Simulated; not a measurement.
# NaTaS2, settings compared

Launch command:

```bash
dft run input.yaml --threads 1 --pin off --max-ram 2560MiB --backend cpu --events-out ev --progress --plain --runs-dir out
```

Input:

```yaml
crystal:
  lattice:
    - [1.675495, 2.902041, 0.0]
    - [-1.675495, 2.902041, 0.0]
    - [0.0, 0.0, 14.455249]
  atoms:
    - { symbol: S, position: [0.3333, 0.3334, 0.142] }
    - { symbol: S, position: [0.6666, 0.6667, 0.642] }
    - { symbol: S, position: [0.3333, 0.3334, 0.358] }
    - { symbol: S, position: [0.6667, 0.6667, 0.858] }
    - { symbol: Ta, position: [0.0, 0.0, 0.25] }
    - { symbol: Ta, position: [0.0, 0.0, 0.75] }
    - { symbol: Na, position: [0.0, 0.0, 0.0] }
    - { symbol: Na, position: [0.0, 0.0, 0.5] }
  symmetry: { tolerance: 0.0003 }
kpoints:
  mp_grid: { grid: [6, 6, 2], shift: [0, 0, 0] }
magnetization:
  spin_polarized: false
scf:
  occupations: { method: gaussian, width: 0.0207 }
hamiltonian:
  pseudopotentials: { kind: paw }
  xc: r2scan
basis:
  ecutwfc: 500
output:
  forces: true
  stress: true
  eigenvalues: true
```

Origin of the cell: a known structure type with other elements, at an estimated volume, so it need not be a known compound.

Output of this run (shortened):

```
Warning: the atoms were moved onto the symmetric positions of the space group found under crystal.symmetry.tolerance 3.0e-4 (fractional; no operation is sought that the atoms, as they stand i […]
Pseudopotentials: kind: paw
Pseudopotential: S, paw, valence charge 6, recommended cutoff 500 eV (meta_gga), S.paw
Pseudopotential: Ta, paw, valence charge 13, recommended cutoff 500 eV (meta_gga), Ta.paw
Pseudopotential: Na, paw, valence charge 9, recommended cutoff 500 eV (meta_gga), Na.paw
Functional definition: r2SCAN
  exchange = r2scan_x(k0 = k0, k1 = k1, a1 = a1)
  correlation = r2scan_c
Crystal: 8 atoms, lattice volume = 140.573 Å³
Basis set: ecut = 500 eV, 3485 PW (Γ), exchange–correlation on 100×100×432 points (64 copies of the dense FFT grid, shifted against one another)
Bands: 42, of which v1, the nominal top of the filled ones, is band 34 counted from 1 (33 counted from 0)
[… 12 lines left out …]
Initial density: superposition of atomic densities (neutral atoms: chi_scale 0, normalization atom), corrected by the library's trained network
Functional: x = r2scan, c = r2scan; τ floored in thin density (d = 2e-4 eV/Å³)
SCF iter   1: F=—  HF=-26499.885304 eV  Δρ=7.84e-3  dr2=5.64e-2  dr2_τ=8.28e-2
SCF iter   2: F=—  HF=-26500.044333 eV  Δρ=4.03e-3  dr2=1.16e-2  dr2_τ=1.91e-3  defer=27
SCF iter   3: F=—  HF=-26500.048819 eV  Δρ=2.11e-3  dr2=2.81e-3  dr2_τ=3.71e-4  defer=27
SCF iter   4: F=—  HF=-26500.051168 eV  Δρ=8.46e-4  dr2=6.40e-4  dr2_τ=3.13e-5  defer=27
SCF iter   5: F=—  HF=-26500.051358 eV  Δρ=1.38e-4  dr2=1.75e-5  dr2_τ=9.23e-7  defer=27
SCF iter   6: F=—  HF=-26500.051490 eV  Δρ=1.65e-5  dr2=2.83e-7  dr2_τ=2.43e-8  defer=27
SCF iter   7: F=-26500.051490 eV  HF=-26500.051490 eV  Δρ=1.88e-6  dr2=5.37e-9  dr2_τ=8.00e-10
SCF 1 converged in 7 iterations: F = -26500.051490 eV  dr2 = 5.37e-9
SCF converged after 7 iterations
Free energy (F): -26500.051490 eV
Harris-Foulkes:  -26500.051490 eV  (|F-HF|=2.02e-9)
Internal energy: -26500.051490 eV  (E = F + TS)
E sigma→0 (E₀):  -26500.051490 eV
Fermi energy:    11.284611 eV
--- Per-component energies (eV) ---
  E_band       = -746.790862
  E_kinetic    = 1414.709548
  E_local      = -4637.859764  (includes V_loc(G=0)·N_el)
  E_nonlocal   = 373.185678
  E_hartree    = 1681.018230
  E_xc         = -855.912854
  E_vxc        = -940.669464  (∫ρ·V_xc dr)
  E_paw        = -19819.817902  (= ΣΔE_a)
  E_vpaw       = -367.657493  (= ΣTr[D̂ρ^β])
  E_aug_tail   = 0.000166  (compensation charges beyond the density's cutoff)
  E_vtau       = 49.462296  (kinetic-family band-sum trace: ∫τ·v_τ [+ j·A + Jᵃ·Aᵃ] dr)
  E_ewald      = -4653.370432
  E_core_change = -2.004162  (= ΣΔE_core)
  E_smearing   = -0.000000  (= −TS)
  Σ components = -26500.051490   (vs F -26500.051490, Δ=0.00e0)
--- Forces (eV/Å), atoms counted from 1 ---
  atom   1  S      0.000000     0.000000    -0.187350
  atom   2  S      0.000000    -0.000000    -0.187350
  atom   3  S      0.000000     0.000000     0.187350
  atom   4  S      0.000000    -0.000000     0.187350
  atom   5  Ta    -0.000000     0.000000     0.000000
  atom   6  Ta    -0.000000     0.000000     0.000000
  atom   7  Na    -0.000000     0.000000    -0.000000
  atom   8  Na    -0.000000    -0.000000     0.000000
  max |Σ_I F_I| component: 5.55e-17 eV/Å
--- Stress (GPa, compression-positive) ---
        2.541372      -0.000000       0.000000
       -0.000000       2.541372       0.000000
        0.000000       0.000000      -0.974396
  P = ⅓ Tr σ = 1.3694 GPa (13.694 kbar)
```

The same input was run again with these changes:

1. `kpoints.mp_grid.grid` [6, 6, 2] → [4, 4, 1]
2. `crystal.symmetry` { tolerance: 0.0003 } → { detect: false }; `scf.mixing.algorithm` default → broyden; `scf.mixing.beta` default → 0.05; `hamiltonian.xc` r2scan → lda
3. `kpoints.mp_grid.grid` [6, 6, 2] → [3, 3, 1]; `accuracy` default → low
4. `magnetization` { spin_polarized: false } → default; `crystal.atoms[0].spin` default → 2.0; `scf.max_iter` default → 60; typed moments: S1 2

| run | end | SCF iterations | P (GPa) | max force component (eV/Å) | moment (μB) | ΔE(σ→0) (meV/atom) |
| --- | --- | --- | --- | --- | --- | --- |
| base | converged | 7 | 1.37 | 0.187 | – | 0 |
| 1 | converged | 7 | 1.25 | 0.108 | – | -5.22 |
| 2 | converged | 13 | -4.04 | 0.220 | – | – |
| 3 | converged | 7 | 1.57 | 0.069 | – | 19.57 |
| 4 | input refused | 0 | – | – | – | – |

Energies are compared only where functional, datasets, charge and starting cell are the same.

Not properties of the system: run 1 (too coarse or loose: `kpoints.mp_grid.grid` = [4, 4, 1]), run 3 (too coarse or loose: `kpoints.mp_grid.grid` = [3, 3, 1], `accuracy` = low).

Caveats of the base run: no spin-orbit coupling, though heavy elements are present.

The base run took 6.3 s on 1 thread of Intel(R) Xeon(R) 6975P-C (Granite Rapids) (shared host), peak memory 0.76 GiB, from the program's own first density.
